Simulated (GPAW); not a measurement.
# TiS (P-6m2) in GPAW: further runs, part 3 of 4

GPAW 26.7.0. The steps go on from the part before.

## (5) Single point from a typed occupation, PBEsol+U, collinear spin, ferromagnetic start

run.py reads:

```python
import numpy as np
from ase import Atoms
from ase.units import Ha
from gpaw import PW, setup_paths
from gpaw.dft import DFT
from gpaw.hubbard import aoom

setup_paths.insert(0, '.')

atoms = Atoms(['Ti', 'S'],
              cell=[[3.60865777, 0.0, 0.0],
                    [-1.80432888, 3.1251893, 0.0],
                    [0.0, 0.0, 3.52187119]],
              scaled_positions=[[0.0, 0.0, 0.0],
                                [0.6666666667, 0.3333333333, 0.5]],
              pbc=True)
atoms.set_initial_magnetic_moments([2.0, 0.0])

def hold(setup, l, U, n_smm):
    """Build the Hubbard potential of this atom from a typed occupation matrix."""
    free = setup.hubbard_u.calculate

    def calculate(setup, D_sii):
        energy, dH_sii = free(setup, D_sii)
        m = 2 * l + 1
        first = np.cumsum([0] + [2 * x + 1 for x in setup.l_j])
        blocks = [slice(first[j], first[j] + m) for j, x in enumerate(setup.l_j) if x == l]
        for s, n_mm in enumerate(n_smm):
            _, V_ii = aoom(D_sii[s], l, setup.l_j, setup.n_j, setup.N0_q)
            for i1 in blocks:
                for i2 in blocks:
                    V_ii[i1, i2] *= U / Ha / 2 * (np.eye(m) - 2 * np.array(n_mm))
            dH_sii[s] = V_ii
        return energy, dH_sii

    setup.hubbard_u.calculate = calculate
    return free

# occupation matrices [spin][m][m'] in real spherical harmonics, m = -l ... l
start = {
    0: [[[0.0, 0.0, 0.0, 0.0, 0.0],
         [0.0, 0.0, 0.0, 0.0, 0.0],
         [0.0, 0.0, 1.0, 0.0, 0.0],
         [0.0, 0.0, 0.0, 0.0, 0.0],
         [0.0, 0.0, 0.0, 0.0, 1.0]],
        [[0.0, 0.0, 0.0, 0.0, 0.0],
         [0.0, 0.0, 0.0, 0.0, 0.0],
         [0.0, 0.0, 0.0, 0.0, 0.0],
         [0.0, 0.0, 0.0, 0.0, 0.0],
         [0.0, 0.0, 0.0, 0.0, 0.0]]],
}

dft = DFT(atoms,
          mode=PW(600),
          xc='PBEsol',
          kpts={'size': (6, 6, 5), 'gamma': True},
          occupations={'name': 'methfessel-paxton', 'order': 0, 'width': 0.05},
          setups={0: ':d,4.0'},
          nbands=21,
          convergence={'density': 1e-05, 'energy': 1e-05},
          maxiter=120,
          symmetry={'point_group': False},
          converge=False,
          txt='gpaw.txt')
free = {a: hold(dft.setups[a], l, 4, start[a]) for a, l in {0: 2}.items()}
dft.converge(steps=15)
for a, calculate in free.items():
    dft.setups[a].hubbard_u.calculate = calculate
dft.converge()
print(f'Energy: {dft.calculate_energy():.6f} eV')
print('Forces (eV/A):')
print(dft.calculate_forces().round(4))
print('Stress (eV/A^3):', dft.calculate_stress().round(6))
print('Moments:', dft.magmoms()[1][:, 2].round(3))
dft.write_converged()
dft.write_gpw_file('gs.gpw')
for a, l in {0: 2}.items():
    setup = dft.setups[a]
    for s, D_ii in enumerate(dft.density.D_asii[a]):
        n_mm = aoom(D_ii, l, setup.l_j, setup.n_j, setup.N0_q)[0]
        print(f'atom {a} spin {s} trace {n_mm.trace():.4f} eigenvalues', *np.linalg.eigvalsh(n_mm).round(3))
        np.savetxt(f'occupation-{a}-{s}.dat', n_mm, fmt='%8.4f')
```

Potentials or basis: PAW data sets generated in the run's folder for this functional, pw.

On the command line:

```
gpaw-setup -f PBEsol S Ti
OMP_NUM_THREADS=1 python run.py
```

gpaw.txt:

```text
Diagonalizing LCAO Hamiltonian
Converting LCAO to pw mode

            S

       Ti

Atoms  # Å, Bohr magnetons
|   | symbol |        x |        y |        z |    initial magnetic moments |
|---|--------|----------|----------|----------|-----------------------------|
| 0 |     Ti | 0.000000 | 0.000000 | 0.000000 | ( 0.0000,  0.0000,  2.0000) |
| 1 |      S | 1.804329 | 1.041730 | 1.760936 | ( 0.0000,  0.0000,  0.0000) |

Unit cell  # Å
| periodic |         x |        y |        z |  lengths |     angles |
|----------|-----------|----------|----------|----------|------------|
|      yes |  3.608658 | 0.000000 | 0.000000 | 3.608658 |  90.000000 |
|      yes | -1.804329 | 3.125189 | 0.000000 | 3.608658 |  90.000000 |
|      yes |  0.000000 | 0.000000 | 3.521871 | 3.521871 | 120.000000 |

Number of symmetries: 1
Symmetry operations  # r_c * U_cc + t_c -> r_c
|   | kind |            matrix            |
|---|------|------------------------------|
| 0 |  E   |  1, 0, 0,  0, 1, 0,  0, 0, 1 |

BZ-sampling:
  Number of BZ points: 180
  Number of IBZ points: 92

  Monkhorst-Pack size: [6, 6, 5]
  Monkhorst-Pack shift: [0.08333333333333333, 0.08333333333333333, 0.0]

K-points  # in reciprocal-cell coordinates
|     |                                coordinates |     weight |
|-----|--------------------------------------------|------------|
|   0 | (  0.00000000,   0.00000000,   0.00000000) | 0.00555556 |
|   1 | (  0.00000000,   0.00000000,   0.20000000) | 0.01111111 |
|   2 | (  0.00000000,   0.00000000,   0.40000000) | 0.01111111 |
|   3 | (  0.00000000,   0.16666667,  -0.40000000) | 0.01111111 |
|   4 | (  0.00000000,   0.16666667,  -0.20000000) | 0.01111111 |
|   5 | (  0.00000000,   0.16666667,   0.00000000) | 0.01111111 |
|   6 | (  0.00000000,   0.16666667,   0.20000000) | 0.01111111 |
|   7 | (  0.00000000,   0.16666667,   0.40000000) | 0.01111111 |
|   8 | (  0.00000000,   0.33333333,  -0.40000000) | 0.01111111 |
|   9 | (  0.00000000,   0.33333333,  -0.20000000) | 0.01111111 |
| ... |                                            |            |
|  91 | (  0.50000000,   0.50000000,   0.40000000) | 0.01111111 |

Plane wave coefficients: 1347
Cutoff: 600.0 eV

Spin-components: 2 (collinear spins)
Bands:           21
Projectors:      11
Spin-degeneracy: 1
Datatype:        complex128

Density:
  Valence electrons: 18.0
  Components: 2
  Grid points: [21 21 20]
  Charge: 0.0  # |e|

Potential:
  Grid points: [21 21 20]

species:
  Ti:
    name:    Titanium
    Z:       22.0
    valence: 12
    core:    10
    charge:  0.0  # [|e|]
    Hubbard: {U: 4.0,  # eV
              l: 2,
              scale: True}
    compensation charges:
      type: gauss
      rc: 0.38  # [Å]
      lmax: 2
    cutoffs:
      filter: 2.23  # [Å]
      core: 1.02  # [Å]
    projectors
    | kind |    occ | energy [eV] | rcut [Å] |
    |------|--------|-------------|----------|
    |   3s |  2.000 |     -62.441 |    1.270 |
    |   4s |  2.000 |      -4.477 |    1.270 |
    |   3p |  6.000 |     -38.776 |    1.058 |
    |   4p |  0.000 |      -1.449 |    1.058 |
    |   3d |  2.000 |      -4.275 |    1.058 |
    |    d |        |      22.937 |    1.058 |

    Using partial waves for Ti as LCAO basis

  S:
    name:    Sulfur
    Z:       16.0
    valence: 6
    core:    10
    charge:  0.0  # [|e|]
    compensation charges:
      type: gauss
[... 41 lines left out ...]
  ecut: 4800.0  # eV

xc functional:
  name: PBEsol with 2 nearest neighbor stencil

convergence criteria:
- Maximum integral of absolute [dens]ity change: 1e-05 electrons / valence electron
- Maximum [total energy] change in last 3 cyles: 1e-05 eV / valence electron
- Maximum integral of absolute [eigenst]ate change: 4e-08 eV^2 / valence electron
maximum number of iterations: 120

SCF iterations
|iter     | |      energy | eigst |  dens |  magmom |
|---------|-|-------------|-------|-------|---------|
|iter:   1| |  -10.599360 | +0.05 |       |  +2.0030|
|iter:   2| |  -13.799914 | -1.29 | -1.07 |  +1.9892|
|iter:   3| |  -13.589719 | -3.42 | -1.01 |  +1.9897|
|iter:   4| |  -12.562857 | -2.30 | -1.03 |  +1.9925|
|iter:   5| |  -11.988196 | -2.41 | -1.22 |  +1.9923|
|iter:   6| |  -11.810111 | -3.24 | -1.45 |  +1.9869|
|iter:   7| |  -11.678269 | -3.00 | -1.65 |  +1.9827|
|iter:   8| |  -11.674672 | -4.70 | -2.20 |  +1.9853|
|iter:   9| |  -11.669197 | -4.48 | -2.29 |  +1.9919|
|iter:  10| |  -11.668503 | -5.88 | -2.56 |  +1.9930|
|iter:  11| |  -11.666638 | -5.33 | -2.63 |  +1.9958|
|iter:  12| |  -11.664346 | -5.00 | -2.86 |  +1.9988|
|iter:  13| |  -11.664206 | -6.64 | -3.45 |  +1.9996|
|iter:  14| |  -11.664065 | -7.48c| -3.82 |  +2.0000|
convergence criteria:
- Maximum integral of absolute [dens]ity change: 1e-05 electrons / valence electron
- Maximum [total energy] change in last 3 cyles: 1e-05 eV / valence electron
- Maximum integral of absolute [eigenst]ate change: 4e-08 eV^2 / valence electron
maximum number of iterations: 120

SCF iterations
|iter     | |      energy | eigst |  dens |  magmom |
|---------|-|-------------|-------|-------|---------|
|iter:   1| |  -11.664041c| -8.72c|       |  +2.0000|
|iter:   2| |  -11.665697 | -4.98 | -4.81 |  +2.0000|
|iter:   3| |  -11.665627 | -6.20 | -2.69 |  +2.0000|
|iter:   4| |  -11.665692c| -6.42 | -2.75 |  +2.0000|
|iter:   5| |  -11.665696c| -7.55c| -2.70 |  +2.0000|
|iter:   6| |  -11.665693c| -7.62c| -2.69 |  +2.0000|
|iter:   7| |  -11.665696c| -7.92c| -2.70 |  +2.0000|
|iter:   8| |  -11.665694c| -8.12c| -2.69 |  +2.0000|
|iter:   9| |  -11.665696c| -8.30c| -2.70 |  +2.0000|
|iter:  10| |  -11.665694c| -8.45c| -2.70 |  +2.0000|
|iter:  11| |  -11.665696c| -8.60c| -2.70 |  +2.0000|
|iter:  12| |  -11.665694c| -8.73c| -2.70 |  +2.0000|
|iter:  13| |  -11.665696c| -8.86c| -2.70 |  +2.0000|
|iter:  14| |  -11.665695c| -8.99c| -2.70 |  +2.0000|
|iter:  15| |  -11.665695c| -9.11c| -2.70 |  +2.0000|
|iter:  16| |  -11.665695c| -9.23c| -2.70 |  +2.0000|
|iter:  17| |  -11.665695c| -9.35c| -2.70 |  +2.0000|
|iter:  18| |  -11.665695c| -9.47c| -2.70 |  +2.0000|
[... 19 lines left out ...]
|iter:  38| |  -11.665697c| -9.80c| -2.69 |  +2.0000|
|iter:  39| |  -11.665697c|-10.61c| -2.69 |  +2.0000|
|iter:  40| |  -11.665649c| -6.69 | -2.69 |  +2.0000|
|iter:  41| |  -11.665659c| -8.15c| -2.73 |  +2.0000|
|iter:  42| |  -11.665579c| -6.04 | -2.72 |  +2.0000|
|iter:  43| |  -11.665533c| -6.01 | -2.81 |  +2.0000|
|iter:  44| |  -11.665584c| -6.07 | -2.91 |  +2.0000|
|iter:  45| |  -11.665534c| -5.83 | -2.81 |  +2.0000|
|iter:  46| |  -11.665601c| -5.79 | -2.95 |  +2.0000|
|iter:  47| |  -11.665650c| -6.64 | -2.81 |  +2.0000|
|iter:  48| |  -11.665641c| -6.43 | -2.84 |  +2.0000|
|iter:  49| |  -11.665620c| -5.43 | -2.94 |  +2.0000|
|iter:  50| |  -11.665636c| -6.20 | -3.48 |  +2.0000|
|iter:  51| |  -11.665637c| -7.74c| -4.17 |  +2.0000|
|iter:  52| |  -11.665637c| -8.14c| -4.48 |  +2.0000|
|iter:  53| |  -11.665637c| -9.28c| -5.38c|  +2.0000|
SCF steps: 53
Energy contributions relative to reference atoms: (reference = -34037.946978)

Energy contributions:
  Kinetic:          14.480708
  Coulomb:         -11.798868
  Zero:             -0.140251
  External:          0.000000
  Xc:              -14.207226
  Entropy:          -0.000000
  Spinorbit:         0.000000
  ----------------------------
  Free energy:     -11.665637
  Extrapolated:    -11.665637

Forces  # eV/Ang
|        x |        y |        z |
|----------|----------|----------|
|  0.00000 | -0.17982 | -0.00000 |  # Ti   0
| -0.00000 |  0.17981 |  0.00000 |  # S    1

Stress tensor  # eV/Ang^3
|         x |         y |         z |
|-----------|-----------|-----------|
|  0.013071 | -0.000000 |  0.000000 |
| -0.000000 |  0.010883 | -0.000000 |
|  0.000000 | -0.000000 |  0.061425 |

Total magnetic moment: (0.000000, 0.000000, 2.000000)

Local magnetic moments
|        x |        y |         z |
|----------|----------|-----------|
| 0.000000 | 0.000000 |  1.515916 |  # Ti   0
| 0.000000 | 0.000000 | -0.017880 |  # S    1

Fermi level: 7.384
Eigenvalues  # (at kpt = [0.000, 0.000, 0.000])
| band index |      eig [eV] | occ [0-1] |      eig [eV] | occ [0-1] |
|------------|---------------|-----------|---------------|-----------|
|          0 |       -50.155 |     1.000 |       -48.532 |     1.000 |
|          1 |       -26.596 |     1.000 |       -25.001 |     1.000 |
|          2 |       -26.576 |     1.000 |       -24.951 |     1.000 |
|          3 |       -26.483 |     1.000 |       -24.848 |     1.000 |
|          4 |        -6.993 |     1.000 |        -6.908 |     1.000 |
|          5 |         3.481 |     1.000 |         4.652 |     1.000 |
[... 9 lines left out ...]
|         15 |        14.365 |     0.000 |        15.209 |     0.000 |
|         16 |        14.757 |     0.000 |        15.290 |     0.000 |
|        ... |               |           |               |           |
|         20 |        20.136 |     0.000 |        21.580 |     0.000 |

Gap: 0.483 eV
Transition (v -> c):
  (s=0, k=0, n=9, [0.00, 0.00, 0.00]) -> (s=0, k=51, n=10, [0.33, -0.17, -0.40])
Direct/indirect transitions are different
Direct gap: 0.576 eV
Transition at: (s=0->1, k=0, n=9, [0.00, 0.00, 0.00])
Writing to gs.gpw (mode='')

  __  _  _
 | _ |_)|_||  |
 |__||  | ||/\| - 26.7.0

Input parameters:
  mode=PW(ecut=600.0),
  convergence={'density': 1e-05, 'energy': 1e-05},
  kpts=MonkhorstPack(size=(6, 6, 5), gamma=True),
  maxiter=120,
  nbands=21,
  occupations=Occupations(name='methfessel-paxton', order=0, width=0.05),
  setups={0: ':d,4.0'},
  symmetry=Symmetry(point_group=False),
  xc=XC(name='PBEsol')
# Writing to gs.gpw (mode='')
```

It took 7.5 min on 1 thread of Intel Xeon Platinum 8259CL at 2.50GHz (Skylake/Cascade Lake), shared host; peak memory 0.26 GiB.

What came out:

```yaml
Free_energy: -11.6656 eV
Pressure: -4.6 GPa
Largest_force: 0.180 eV/Å
Band_gap_on_the_k_mesh: 0.48 eV, indirect (least direct gap 0.58 eV)
Net_moment: 2.00 μB per cell
Site_moments: Ti +1.52; S -0.02 μB
```

Forces on the atoms (eV/Å):
```
Ti   0.000 -0.180  0.000
S    0.000  0.180  0.000
```

Eigenvalues of the final occupation matrices:
```tsv
site	spin	trace	eigenvalues
atom 1 	1	2.17	0.04 0.06 0.06 0.98 1.02
atom 1 	2	0.13	0.01 0.02 0.02 0.04 0.04
```

Caveat: the occupation matrix was held by a function in the script for the first cycles and then freed; the end state hangs on it; an odd mesh through Γ misses points on the zone boundary, where band edges often lie.

[end of part 3 of 4]
